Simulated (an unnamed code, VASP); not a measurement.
## AlN in VASP and in the unnamed code

File INCAR:

```
SYSTEM = AlN
PREC = Accurate
ENCUT = 600
EDIFF = 1E-6
ISMEAR = 0
SIGMA = 0.1
LREAL = .FALSE.
LASPH = .TRUE.
NELM = 100
ALGO = Normal
ISIF = 3
LWAVE = .FALSE.
LCHARG = .FALSE.
GGA = PE
IBRION = 2
NSW = 90
EDIFFG = -0.04
```

The input KPOINTS:

```
regular mesh
0
G
  6 6 6
  0 0 0
```

Contents of POSCAR:

```
AlN
1.0
   -1.9855513600      1.9855513600      3.6734814500
    1.9855513600     -1.9855513600      3.6734814500
    1.9855513600      1.9855513600     -3.6734814500
Al N
4 4
Direct
    0.6600961200      0.6250000000      0.5350961200
    0.0899038800      0.1250000000      0.4649038800
    0.3750000000      0.9100961200      0.0350961200
    0.8750000000      0.3399038800      0.9649038800
    0.3750000000      0.3399038800      0.4649038800
    0.8750000000      0.9100961200      0.5350961200
    0.0899038800      0.6250000000      0.9649038800
    0.6600961200      0.1250000000      0.0350961200
```

Input for the unnamed code:

```yaml
crystal:
  lattice:
    - [-1.98555136, 1.98555136, 3.67348145]
    - [1.98555136, -1.98555136, 3.67348145]
    - [1.98555136, 1.98555136, -3.67348145]
  atoms:
    - { symbol: Al, position: [0.66009612, 0.625, 0.53509612] }
    - { symbol: Al, position: [0.08990388, 0.125, 0.46490388] }
    - { symbol: Al, position: [0.375, 0.91009612, 0.03509612] }
    - { symbol: Al, position: [0.875, 0.33990388, 0.96490388] }
    - { symbol: "N", position: [0.375, 0.33990388, 0.46490388] }
    - { symbol: "N", position: [0.875, 0.91009612, 0.53509612] }
    - { symbol: "N", position: [0.08990388, 0.625, 0.96490388] }
    - { symbol: "N", position: [0.66009612, 0.125, 0.03509612] }
basis:
  ecutwfc: 420
kpoints:
  mp_grid: { grid: [6, 6, 6] }
hamiltonian:
  xc: pbe
scf:
  occupations: { method: gaussian, width: 0.1 }
  lower_state_search: "off"
output:
  forces: true
  stress: true
  eigenvalues: true
relax:
  adjacent_minimum: "off"
  f_tol: 0.04
  max_steps: 70
  cell: { stress_tol: 0.4 }
```

Alike in both runs: task relaxation of cell and atoms; functional PBE; k mesh 6 × 6 × 6; occupations gaussian, width 0.1 eV; no spin polarisation.

|  | VASP | unnamed code |
| --- | --- | --- |
| version | VASP 6.6.1 | unnamed code |
| potentials or method | VASP PAW PBE potentials, release 64 (Al, N) | scalar-relativistic, plane waves, PAW |
| plane-wave cutoff (eV) | 600 | 420 |
| valence electrons in the cell | 32 | 32 |

The unnamed code gave:

- gap on the k mesh at the Fermi level, each at its own relaxed structure (eV): 4.43
- relaxed volume (Å³/atom): 8.43
- relaxed cell length with the largest relative difference (Å): 4.985
- energy change over the relaxation (meV/atom): -529

Q: What did VASP give for the same quantities?

A: gap on the k mesh at the Fermi level, each at its own relaxed structure (eV): 4.41; relaxed volume (Å³/atom): 8.43; relaxed cell length with the largest relative difference (Å): 4.983; energy change over the relaxation (meV/atom): -528.

Caveats: the volume moved by over 15 % (VASP). A hybrid or GW would open this gap; PBE tends to underestimate it. A k mesh can miss the band edges.

Cost of the runs:

|  | VASP | unnamed code |
| --- | --- | --- |
| wall time | not given | 51 s |
| run on | 1 core | 1 thread |
| processor | Intel Xeon 6975P-C (Granite Rapids) | Arm Neoverse V1 |
| launch command | `mpirun -np 1 vasp_std > vasp.out` | `dft run input.yaml --threads 1 --pin off --max-ram 2560MiB --backend cpu --events-out ev --progress --plain --runs-dir out` |

Each run was timed once on a shared host, so it is rough. The unnamed code's time covers its whole relaxation, of 9 steps. The unnamed code was a development build.
